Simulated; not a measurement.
The calculation used DFT PBE, scalar-relativistic, plane waves, PAW. Settings: cutoff 420 eV, Γ-centred meshes spaced at most about 0.3 Å⁻¹, and about 0.25 Å⁻¹ or finer for metals (2π included), Gaussian smearing. No spin polarisation.

All energies are static (0 K, no zero-point motion).

Compare these two cells of Na2Li2ZrP2, each relaxed at this level.

A.

```
Na Li Zr P
1.0
    -2.57957    2.57957    5.84146
     2.57957   -2.57957    5.84146
     2.57957    2.57957   -5.84146
Na Li Zr P
2 2 1 2
Cartesian
  0.0000 2.5796 2.9207
  2.5796 0.0000 2.9207
  0.0000 0.0000 4.7111
  0.0000 0.0000 6.9718
  0.0000 0.0000 0.0000
  0.0000 2.5796 0.0000
  2.5796 0.0000 0.0000
```

B.

```
Na Li Zr P
1.0
     1.96507    1.13454   10.81868
    -1.96507    1.13454   10.81868
     0.00000   -2.26907   10.81868
Na Li Zr P
2 2 1 2
Direct
  0.12220 0.12220 0.12220
  0.87780 0.87780 0.87780
  0.60321 0.60321 0.60321
  0.39679 0.39679 0.39679
  0.00000 0.00000 0.00000
  0.71418 0.71418 0.71418
  0.28582 0.28582 0.28582
```

Task: Which is lower in energy, and by how much?

Result: B is lower, by 0.31 eV/atom. A has space group I4/mmm (No. 139), 22.2 Å³/atom and no gap on its mesh; B has space group R-3m (No. 166), 20.7 Å³/atom and no gap. Counting Li, Na or Zr atoms around P (for each partner element, those within 1.25 times its shortest distance or 1.15 times the sum of covalent radii, where it is the nearest in units of that sum or under 1.3; a plus sign parts groups by distance over the sum of covalent radii), A has P 2+6 and B has P 6+3. The denser one is the lower, and pressure would at first widen the difference. In A, around Na lie 2 P at 2.92 Å, 4 Li at 3.14 Å and 4 Na at 3.65 Å; Li is surrounded by 1 Li at 2.26 Å, 4 P at 2.82 Å and 4 Na at 3.14 Å; Zr is surrounded by 4 P at 2.58 Å; around P lie 2 Zr at 2.58 Å, 4 Li at 2.82 Å and 2 Na at 2.92 Å. In B, Na is surrounded by 3 Li at 2.96 Å and 3 P at 3.32 Å; Li has 3 P at 2.33 Å, 3 Na at 2.96 Å and 3 Zr at 3.06 Å; around Zr lie 6 P at 2.74 Å and 6 Li at 3.06 Å; P is surrounded by 3 Li at 2.33 Å, 3 Zr at 2.74 Å and 3 Na at 3.32 Å. Both come from invented guesses.

Cells relaxed within their symmetry can be saddle points.
